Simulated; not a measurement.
# Eigenvalues along a path: SnSO (1T layer)

```
Sn O S
1.0
     3.25569    0.00000    0.00000
    -1.62785    2.81951    0.00000
     0.00000    0.00000   18.44280
Sn O S
1 1 1
Cartesian
  0.0000 0.0000 9.5211
  0.0000 1.8797 10.4428
  1.6278 0.9398 8.0000
```

The layer was relaxed from a prototype, whose stability wasn't tested.

Level of theory: DFT with r²SCAN, scalar-relativistic, in the program; a Γ-centred 15×15×1 k mesh, Fermi–Dirac smearing of 0.03 eV, no spin polarisation. PAW: frozen-core files, cutoff 500 eV.

This run: both vectors of the relaxed plane scaled by 0.95.

Spin–orbit coupling is left out, which matters for the heavy atoms. The PAW files were made under PBE.

Path points, in fractions of the reciprocal vectors: Γ (0.000, 0.000, 0.000), M (0.500, 0.000, 0.000), K (0.333, 0.333, 0.000). Levels in eV from the valence-band top; bands 1 to 15, counted from the lowest band of the run. The gap is 1.17 eV.

```
# k(1/Å) point b1 b2 b3 b4 b5 b6 b7 b8 b9 b10 b11 b12 b13 b14 b15
0.000 Γ -22.72 -22.59 -22.59 -22.37 -22.37 -20.77 -15.02 -6.31 -3.86 -3.86 -2.88 0.00 0.00 1.17 5.76
0.279 - -22.83 -22.56 -22.55 -22.40 -22.38 -20.58 -14.77 -6.39 -4.46 -4.04 -2.70 -1.17 -0.22 1.84 5.93
0.557 - -23.05 -22.50 -22.48 -22.42 -22.36 -20.10 -14.10 -7.01 -5.17 -4.46 -3.03 -2.40 -0.63 2.92 5.04
0.836 - -23.25 -22.50 -22.47 -22.35 -22.31 -19.59 -13.29 -8.05 -6.02 -4.88 -3.75 -2.14 -0.95 2.67 5.20
1.114 M -23.32 -22.52 -22.47 -22.32 -22.28 -19.36 -12.87 -8.53 -6.59 -5.05 -3.74 -2.00 -1.06 2.26 5.33
1.275 - -23.31 -22.51 -22.49 -22.33 -22.29 -19.32 -12.82 -8.54 -6.52 -5.24 -3.77 -1.95 -1.45 2.53 5.80
1.436 - -23.28 -22.56 -22.48 -22.33 -22.32 -19.21 -12.71 -8.59 -6.34 -5.57 -3.96 -2.15 -1.82 3.06 6.64
1.597 - -23.25 -22.61 -22.44 -22.36 -22.34 -19.10 -12.56 -8.69 -6.23 -5.61 -4.49 -2.52 -1.74 3.50 6.57
1.758 K -23.24 -22.63 -22.41 -22.39 -22.34 -19.06 -12.49 -8.76 -6.23 -5.36 -4.96 -2.58 -1.70 3.65 6.39
2.079 - -23.23 -22.58 -22.45 -22.40 -22.31 -19.30 -12.90 -8.28 -6.25 -5.34 -3.98 -2.48 -1.80 3.54 6.40
2.401 - -23.10 -22.55 -22.45 -22.43 -22.34 -19.92 -13.84 -7.24 -5.30 -4.98 -3.00 -2.34 -1.40 3.31 5.54
2.722 - -22.86 -22.56 -22.52 -22.41 -22.38 -20.52 -14.69 -6.43 -4.56 -4.15 -2.66 -1.39 -0.37 2.03 5.98
3.044 Γ -22.72 -22.59 -22.59 -22.37 -22.37 -20.77 -15.02 -6.31 -3.86 -3.86 -2.88 0.00 0.00 1.17 5.76
```

Cost: the run behind this (3 atoms in its input) took 17 s of wall time on 2 threads of Arm Neoverse V1, with a peak memory of 0.68 GiB. Launch command: `dft run input.yaml --threads 2 --pin off --max-ram 4096MiB --backend cpu --events-out ev --progress --plain --runs-dir out`. The host was shared, so the time is rough. The program was a development build.
